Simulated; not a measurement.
Calculated Ca-43 NMR of the central transition for CaH₄Cl₂O₂

Cell: a diffraction structure from the COD, its atoms then relaxed with PBE in this cell.

```cif
data_CaH4Cl2O2
_symmetry_space_group_name_H-M 'Pbcn'
_symmetry_Int_Tables_number 60
_cell_length_a 5.8930
_cell_length_b 7.4690
_cell_length_c 12.0700
_cell_angle_alpha 90.000
_cell_angle_beta 90.000
_cell_angle_gamma 90.000
loop_
_atom_site_label
_atom_site_type_symbol
_atom_site_symmetry_multiplicity
_atom_site_Wyckoff_symbol
_atom_site_fract_x
_atom_site_fract_y
_atom_site_fract_z
Ca Ca 4 c 0.0000 0.2049 0.2500
H5 H 8 d 0.4178 0.2647 0.1161
H13 H 8 d 0.2642 0.1480 0.0373
Cl Cl 8 d 0.7166 0.4325 0.1349
O O 8 d 0.2719 0.2007 0.1119
```

One atom of each set is listed.

Level of theory: DFT, r2SCAN, plane waves and PAW, scalar-relativistic, 500 eV cutoff, Γ-centred 4×3×2 k-points, Fermi–Dirac smearing 0.02 eV.

Ca-43 has I = 7/2 and Q = -40.80 mb (Pyykkö 2018); at 14.1 T its Larmor frequency is ν₀ = 40.5 MHz. Only the quadrupole interaction is simulated: positions count from each site's isotropic chemical shift, and J coupling is left out, as are shift anisotropy and dipolar coupling, which fast spinning averages.

(1) Simulate the second-order pattern (fast magic-angle spinning, Gaussian broadening 0.05 kHz) of site Ca (2 O at 2.31 Å, 4 Cl at 2.76–2.78 Å).

Answers

(1) The calculation gives C_Q = 3.57 MHz and η = 0.23, so ν_Q = 0.255 MHz and the centre of gravity lies at -20.3 ppm (-0.819 kHz).

| offset (kHz) | height |
| --- | --- |
| -2.128 | 0 |
| -2.075 | 0 |
| -2.021 | 5 |
| -1.968 | 7 |
| -1.915 | 7 |
| -1.861 | 7 |
| -1.808 | 8 |
| -1.755 | 8 |
| -1.701 | 8 |
| -1.648 | 8 |
| -1.595 | 8 |
| -1.541 | 9 |
| -1.488 | 9 |
| -1.435 | 14 |
| -1.381 | 36 |
| -1.328 | 45 |
| -1.275 | 52 |
| -1.221 | 68 |
| -1.168 | 93 |
| -1.115 | 74 |
| -1.061 | 62 |
| -1.008 | 58 |
| -0.955 | 55 |
| -0.901 | 53 |
| -0.848 | 53 |
| -0.795 | 53 |
| -0.741 | 54 |
| -0.688 | 56 |
| -0.635 | 59 |
| -0.581 | 63 |
| -0.528 | 71 |
| -0.475 | 90 |
| -0.421 | 100 |
| -0.368 | 77 |
| -0.315 | 65 |
| -0.261 | 59 |
| -0.208 | 51 |
| -0.155 | 16 |
| -0.101 | 0 |
| -0.048 | 0 |

The largest force is 0.5 eV/Å, so the atoms aren't at the calculated equilibrium and relaxing them would move these values.

The run took 2.1 min of wall time (2.1 min of CPU time) and 2 GiB at its peak, on 1 thread of Arm Neoverse V2 (aarch64; 8 cores open to the job, memory cap 3.0 GiB, no GPU), a shared host with a load of 0.3 a core.
